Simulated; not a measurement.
The calculation used DFT PBE, scalar-relativistic, plane waves, PAW. Settings: cutoff 420 eV, Γ-centred meshes spaced at most about 0.3 Å⁻¹, and about 0.25 Å⁻¹ or finer for metals (2π included), Gaussian smearing. No spin polarisation.

Temperature and zero-point effects are left out.

Two relaxed structures of Sn3Te2O:

A.

```
CELL_PARAMETERS angstrom
6.38753 0.00000 0.00000
-3.19376 5.53176 0.00000
0.00000 0.00000 5.55134
ATOMIC_POSITIONS crystal
Sn 0.50000 0.50000 0.50288
Sn 0.50000 0.00000 0.50288
Sn 0.00000 0.50000 0.50288
Te 0.66667 0.33333 0.08803
Te 0.33333 0.66667 0.08803
O 0.00000 0.00000 0.50894
```

B.

```
CELL_PARAMETERS angstrom
3.37097 1.94623 3.88327
-3.37097 1.94623 3.88327
0.00000 -3.89246 3.88327
ATOMIC_POSITIONS crystal
Sn 0.00000 0.50000 0.50000
Sn 0.50000 0.00000 0.50000
Sn 0.50000 0.50000 0.00000
Te 0.87245 0.87245 0.87245
Te 0.12755 0.12755 0.12755
O 0.50000 0.50000 0.50000
```

Question: Which would you expect to be lower, and how large is the difference?

Answer: B is lower, by 0.39 eV/atom. A has space group P6mm (No. 183), 32.7 Å³/atom and no gap on its mesh; B has space group R-3m (No. 166), 25.5 Å³/atom and no gap. The shortest distance is 2.95 Å (Sn–Te) in A and 2.75 Å (Sn–O) in B. B holds Te–Te pairs (shortest 2.97 Å); in A the shortest Te–Te distance is 3.69 Å. In A, Sn has 2 Te at 2.95 Å, 4 Sn at 3.19 Å, 2 O at 3.19 Å and 2 Te at 3.74 Å; Te has 3 Sn at 2.95 Å, 3 Te at 3.69 Å and 3 Sn at 3.74 Å; O has 6 Sn at 3.19 Å (long contacts). In B, Sn has 2 O at 2.75 Å, 2 Te at 3.09 Å, 4 Sn at 3.37 Å and 4 Te at 3.68 Å; Te is surrounded by 1 Te at 2.97 Å and 3 Sn at 3.09 Å; around O lie 6 Sn at 2.75 Å. Both come from invented guesses.

No dispersion correction is applied, so the spacing and binding between layers, chains or molecules are poorly described (P6mm), and this can change margins and order among such cells. These runs have no spin–orbit coupling, which can matter for Te. The zero gap of P6mm may come from the functional, which often closes small gaps. Cells relaxed within their symmetry can be saddle points.
